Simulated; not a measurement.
# Ga2AsP: the band gap up the ladder of functionals

One table from this session's results is given with a row withheld; the runs are named, their logs left out.

Program: an electronic-structure code. PAW datasets, plane waves. The calculation is spin-unpolarised, and the structure need not be a phase that has been made.

**The cell**

The cell was relaxed beforehand with r2SCAN.

It is tetragonal, I-42d (No. 122); a = 5.558 Å, c = 11.106 Å in the conventional setting, 21.44 Å³ an atom. Near P stand 4 Ga at 2.37 Å; near Ga stand 2 P at 2.37 Å and 2 As at 2.45 Å; near As stand 4 Ga at 2.45 Å.

As a file:

Space group I-42d (No. 122). a = 5.558 Å, b = 5.558 Å, c = 11.106 Å, α = 90.00°, β = 90.00°, γ = 90.00°
```json
{"atom": "P", "site": "4a", "symmetry": "-4..", "x": "0.0000", "y": "0.5000", "z": "0.2500"}
{"atom": "Ga", "site": "8d", "symmetry": ".2.", "x": "0.2621", "y": "0.7500", "z": "0.6250"}
{"atom": "As", "site": "4b", "symmetry": "-4..", "x": "0.5000", "y": "0.0000", "z": "0.2500"}
```

The first run:

input.yaml

```yaml
crystal:
  lattice:
    - [-2.7789891759, 2.7789891759, 5.5530253686]
    - [2.7789891759, -2.7789891759, 5.5530253686]
    - [2.7789891759, 2.7789891759, -5.5530253686]
  atoms:
    - { symbol: P, position: [0.0, 0.0, 0.0] }
    - { symbol: Ga, position: [0.625, 0.6371138923, 0.5121138923] }
    - { symbol: P, position: [0.25, 0.75, 0.5] }
    - { symbol: Ga, position: [0.8871138923, 0.375, 0.0121138923] }
    - { symbol: As, position: [0.5, 0.5, 0.0] }
    - { symbol: Ga, position: [0.125, 0.1128861077, 0.4878861077] }
    - { symbol: As, position: [0.75, 0.25, 0.5] }
    - { symbol: Ga, position: [0.3628861077, 0.875, -0.0121138923] }
kpoints:
  mp_grid: { grid: [6, 6, 6] }
  band_path:
    path:
      - [[0.0, 0.0, 0.0], [1.380257579913e-17, -1.380257579913e-17, 0.5], [0.25, 0.25, 0.25], [-5.428193349728e-18, 0.5, 5.428193349728e-18], [0.0, 0.0, 0.0], [0.5, 0.5, -0.5], [0.3126115426215, 0.6873884573785, -0.3126115426215]]
      - [[-0.3126115426215, 0.3126115426215, 0.3126115426215], [0.0, 0.0, 0.0]]
      - [[1.380257579913e-17, -1.380257579913e-17, 0.5], [-0.125223085243, 0.125223085243, 0.5]]
      - [[0.5, 0.5, -0.125223085243], [0.5, 0.5, -0.5]]
    npoints: 10
hamiltonian:
  xc: pbe
scf:
  occupations: { method: fermi_dirac, width: 0.02 }
  n_extra_bands: 6
output:
  forces: true
  stress: true
  eigenvalues: true
```

Started as:

```
> dft run input.yaml --threads 4 --pin off --max-ram 6451MiB --backend cpu --events-out ev --progress --plain --runs-dir out
```

Among the steps run: PBE band path; Single point with r2SCAN; HSE06 at the same geometry; PBE+SOC; Single point with PBE0.

One table of the session follows, with a row left open; its other results are not shown here.

| level | gap (eV) |
| --- | --- |
| PBE | ? |
| r2SCAN | 1.65 |
| HSE06 | 2.06 |
| PBE+SOC | 1.07 |
| PBE0 | 2.66 |

**Question.** Estimate the row for PBE.

**Answer.** gap (eV): 1.13. In the column «gap (eV)» it lies between PBE+SOC (1.07) and r2SCAN (1.65).

Meshes: PBE 6×6×6, r2SCAN 6×6×6, HSE06 4×4×4, PBE+SOC 6×6×6, PBE0 4×4×4

The gap runs from 1.07 eV (PBE+SOC) to 2.66 eV (PBE0). Against HSE06, PBE is short by 0.93 eV, at 55 % of it, and r2SCAN 80 %. PBE0 lies 0.60 eV above HSE06, which differs from it by screening the long-range exchange.

Limits of these values: Warnings in the runs' records: stress scf threshold loose, stress exchange threshold loose.

Run times: 5 timed runs behind this (inputs of 8 atoms) took 17 s to 3.3 min of wall time each (median 75 s), on 4 threads of Arm Neoverse V2. For example: PBE band structure, 17 s; r2SCAN single point, 20 s; PBE0 single point, 3.3 min; HSE06 single point, 3.3 min. The times give a sense of scale, and aren't a controlled comparison. The hosts were shared, and the program was a development build.
